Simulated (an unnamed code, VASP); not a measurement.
## GaPH2: VASP beside the unnamed code

```
CELL_PARAMETERS angstrom
3.87787 0.00000 0.00000
-1.93893 3.35833 0.00000
0.00000 0.00000 32.00000
ATOMIC_POSITIONS crystal
Ga 0.33333 0.66667 0.51235
P 0.66667 0.33333 0.48789
H 0.33333 0.66667 0.56099
H 0.66667 0.33333 0.44346
```

The cell was built by a generator and needn't be a form met in nature.

Alike in both runs: functional PBE; dispersion D3(BJ); k mesh 9 × 9 × 1; occupations gaussian, width 0.02 eV; no spin polarisation.

The unnamed code relaxed the structure, and its values are those at the end. VASP's run is a single point on that final structure, the one shown.

|  | VASP | unnamed code |
| --- | --- | --- |
| version | VASP 6.6.1 | unnamed code |
| potentials or method | VASP PAW PBE potentials, release 64 (Ga_d, P, H) | scalar-relativistic, plane waves, PAW |
| plane-wave cutoff (eV) | 520 | 420 |
| valence electrons in the cell | 20 | 20 |

VASP gave:

| Property | Result |
| --- | --- |
| gap on the k mesh at the Fermi level (eV) | 2.48 |
| least direct gap on the mesh (eV) | 2.48 |
| rms of the force components (eV/Å) | 0.019 |

What did the unnamed code give for the same quantities?

gap on the k mesh at the Fermi level (eV): 2.49; least direct gap on the mesh (eV): 2.49; rms of the force components (eV/Å): 0.000.

With one functional, cell and mesh, what is left measures potentials, basis and numerics.

Expect the measured gap to be larger: semilocal functionals such as PBE lack the derivative discontinuity.
